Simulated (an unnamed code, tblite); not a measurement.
## A script for LaBi (GFN1-xTB)

These are simulated results from tblite 0.8.0, not measurements. The cell was built from a prototype and was relaxed with r2SCAN in plane waves (unnamed code). Not every such cell is a known phase. All runs are without spin polarisation.

Space group F-43m (No. 216), cubic; a = 7.388 Å in the conventional setting, 50.41 Å³ an atom. La is surrounded by 4 Bi at 3.20 Å; Bi is surrounded by 4 La at 3.20 Å.

tblite solves periodic systems at the zone centre alone, so the script builds a cluster of 2×2×2 conventional cells (64 atoms), which folds in a coarse mesh of k points.

Input script:

```python
import json
from ase import Atoms
from ase.build import make_supercell
from ase.units import Bohr, GPa, Hartree
from tblite.interface import Calculator

atoms = Atoms(['La', 'Bi'],
              cell=[[0.0, 3.694021, 3.694021], [3.694021, 0.0, 3.694021], [3.694021, 3.694021, 0.0]],
              scaled_positions=[[-0.0, 0.0, 0.0], [0.25, 0.25, 0.25]],
              pbc=True)
cluster = make_supercell(atoms, [[-2, 2, 2], [-2, -2, 2], [2, -2, 2]])
calc = Calculator('GFN1-xTB', cluster.numbers, cluster.positions / Bohr, lattice=cluster.cell[:] / Bohr, periodic=cluster.pbc)
calc.set('temperature', 0.02 / Hartree)
calc.set('max-iter', 150)
res = calc.singlepoint()
levels = res.get('orbital-energies') * Hartree
nv = round(res.get('orbital-occupations').sum() / 2)
cells = len(cluster) // len(atoms)
out = {'energy_per_cell': res.get('energy') * Hartree / cells, 'homo': levels[nv - 1], 'lumo': levels[nv],
       'stress': (-res.get('virial') * Hartree / cluster.get_volume() / GPa).tolist(), 'charges': res.get('charges')[:len(atoms)].tolist(), 'electrons': 2 * nv / cells}
json.dump(out, open('results.json', 'w'))
for key, value in out.items():
    print(key, value)
```

Command: `python run.py`.

The log:

```
------------------------------------------------------------
  cycle        total energy    energy error   density error
------------------------------------------------------------
      1     -89.86378127718  -8.9419754E+01   1.1323225E+00
      2     -85.25116211317   4.6126192E+00   1.4734732E+00
      3     -94.40039881263  -9.1492367E+00   7.1018428E-01
      4     -94.28511118623   1.1528763E-01   5.1999908E-01
      5     -94.99872843403  -7.1361725E-01   2.9907994E-01
      6     -95.16041097904  -1.6168255E-01   2.8848293E-01
      7     -95.14672166969   1.3689309E-02   2.8828514E-01
      8     -95.16822560152  -2.1503932E-02   2.7937966E-01
      9     -95.15658441848   1.1641183E-02   2.6387588E-01
     10     -95.30486502831  -1.4828061E-01   2.4084050E-01
     11     -95.43015427788  -1.2528925E-01   1.7091905E-01
     12     -95.52544284358  -9.5288566E-02   1.3591489E-01
     13     -95.30779402220   2.1764882E-01   1.7238278E-01
     14     -95.24059405922   6.7199963E-02   1.6695196E-01
     15     -95.72710491995  -4.8651086E-01   4.0298426E-01
     16     -94.66701913431   1.0600858E+00   4.6921348E-01
     17     -94.35959831408   3.0742082E-01   4.3969663E-01
     18     -94.36042026671  -8.2195263E-04   4.4386005E-01
     19     -94.95639008424  -5.9596982E-01   2.8776125E-01
     20     -94.94073540010   1.5654684E-02   3.1564653E-01
     21     -95.09268625824  -1.5195086E-01   2.7636718E-01
     22     -95.09533997586  -2.6537176E-03   2.7554651E-01
     23     -95.08668224795   8.6577279E-03   2.7786734E-01
     24     -95.09873585988  -1.2053612E-02   2.7434302E-01
     25     -95.12362824290  -2.4892383E-02   2.6957489E-01
     26     -95.20942751566  -8.5799273E-02   2.4555355E-01
     27     -95.30402829417  -9.4600779E-02   2.0887767E-01
     28     -95.46858372094  -1.6455543E-01   1.7323479E-01
     29     -95.39169480299   7.6888918E-02   1.8774119E-01
     30     -95.15919884637   2.3249596E-01   2.6559085E-01
     31     -95.22004435519  -6.0845509E-02   2.5184988E-01
     32     -95.22547596944  -5.4316142E-03   2.4868636E-01
     33     -95.24203990979  -1.6563940E-02   2.4200473E-01
     34     -95.35675694344  -1.1471703E-01   1.9830181E-01
     35     -95.50631516754  -1.4955822E-01   1.3472084E-01
     36     -95.56467997747  -5.8364810E-02   1.1177715E-01
     37     -95.56408929986   5.9067761E-04   1.0313839E-01
     38     -95.57948457588  -1.5395276E-02   9.1727047E-02
     39     -95.57075761767   8.7269582E-03   1.0127277E-01
     40     -95.54401828958   2.6739328E-02   1.0933896E-01
     41     -95.51913634140   2.4881948E-02   1.1447135E-01
     42     -95.52892213108  -9.7857897E-03   1.1409065E-01
     43     -95.53959843920  -1.0676308E-02   1.1214639E-01
     44     -95.56061070517  -2.1012266E-02   1.0881387E-01
     45     -95.61258932082  -5.1978616E-02   1.0039338E-01
     46     -95.62513057778  -1.2541257E-02   9.7851670E-02
     47     -95.65993234701  -3.4801769E-02   8.7981259E-02
     48     -95.66549423551  -5.5618885E-03   8.5086203E-02
     49     -95.67853871156  -1.3044476E-02   7.4085539E-02
     50     -95.69237824635  -1.3839535E-02   6.1301313E-02
     51     -95.70137626799  -8.9980216E-03   5.0862685E-02
     52     -95.71787237038  -1.6496102E-02   1.8973903E-02
     53     -95.71741474263   4.5762775E-04   2.3201514E-02
     54     -95.71737181605   4.2926583E-05   2.5261705E-02
     55     -95.72249716702  -5.1253510E-03   1.4680604E-02
     56     -95.72383756013  -1.3403931E-03   8.5617858E-03
     57     -95.72434087654  -5.0331641E-04   7.2057394E-03
     58     -95.72432617981   1.4696732E-05   7.4427819E-03
     59     -95.72439267263  -6.6492823E-05   7.1072060E-03
     60     -95.72447588428  -8.3211654E-05   6.7075347E-03
     61     -95.72453306984  -5.7185552E-05   6.7182135E-03
     62     -95.72471165963  -1.7858980E-04   5.8674723E-03
     63     -95.72498727672  -2.7561709E-04   4.7174551E-03
     64     -95.72514743407  -1.6015735E-04   3.9298031E-03
     65     -95.72528476403  -1.3732996E-04   3.0693589E-03
     66     -95.72537872462  -9.3960587E-05   2.3128971E-03
     67     -95.72542065188  -4.1927257E-05   1.8042526E-03
     68     -95.72543606664  -1.5414764E-05   1.5421386E-03
     69     -95.72544725568  -1.1189039E-05   1.2952557E-03
     70     -95.72545301004  -5.7543585E-06   1.1519788E-03
     71     -95.72546010795  -7.0979119E-06   9.7080004E-04
     72     -95.72546617598  -6.0680246E-06   7.7064942E-04
     73     -95.72547030167  -4.1256958E-06   6.1264591E-04
     74     -95.72547354090  -3.2392258E-06   4.4976850E-04
     75     -95.72547553366  -1.9927619E-06   3.1035064E-04
     76     -95.72547674597  -1.2123066E-06   1.8424915E-04
     77     -95.72547711507  -3.6910748E-07   1.1932219E-04
     78     -95.72547728458  -1.6950268E-07   7.8441275E-05
     79     -95.72547734612  -6.1540121E-08   5.6376780E-05
     80     -95.72547737560  -2.9485406E-08   4.1348010E-05
     81     -95.72547739365  -1.8050457E-08   2.8513444E-05
     82     -95.72547740011  -6.4630825E-09   2.2224095E-05
     83     -95.72547740529  -5.1738738E-09   1.5688575E-05
------------------------------------------------------------

energy_per_cell -81.40071618881738
homo -7.966082708627782
lumo -7.966082708620186
stress [[0.7461326513917174, -3.7912856135125327e-06, 3.7913811359407115e-06], [-3.7912856135216023e-06, 0.7461326515492432, 3.791457652916141e-06], [3.7913811359506273e-06, 3.7914576529510327e-06, 0.746132651859758]]
charges [0.4930136970787604, -0.49300020809292744]
electrons 8.0
```

The cycle table is in hartree for the whole cluster, and the lines after it are in eV (the energy for one cell). The printed stress is in GPa and positive in compression, and the pressure is its mean diagonal.

GFN1-xTB gives no gap at the points read. On the same cell, plane-wave PBE (unnamed code, 6×6×6 k points and the special points) gives a gap of 1.24 eV and r2SCAN a gap of 1.48 eV; on shared hosts these took about 4.2 and 11 core-seconds on the 2-atom cell. Spin-orbit coupling, left out in all these runs, can cut or reorder the gap by tenths of an eV, up to about 1 eV with Pb or Bi. This method closes a gap that PBE finds, a failure in kind.

The same script was run on cells scaled at fixed shape and fractional coordinates:

```csv
volume (Å³/atom),energy (meV/atom),"pressure (GPa, positive in compression)",gap (eV)
44.36,67.1,2.97,0.00
47.38,23.1,1.74,0.00
50.41,0.0,0.75,0.00
53.43,-6.0,-0.07,0.00
56.46,2.0,-0.75,0.00
```

A Birch-Murnaghan fit puts the minimum at 53.12 Å³/atom, 5.4 % above the given cell, with a bulk modulus of 13.3 GPa at fixed shape.

xTB was fitted mostly to molecules, and a small cluster samples few k points, so gaps, pressures and kinks along a curve can be far from a solid's.

Spin-orbit coupling is left out; in compounds of Pb, Bi, Tl or Hg it can lower a gap by up to about 1 eV, split its edges or invert the bands.
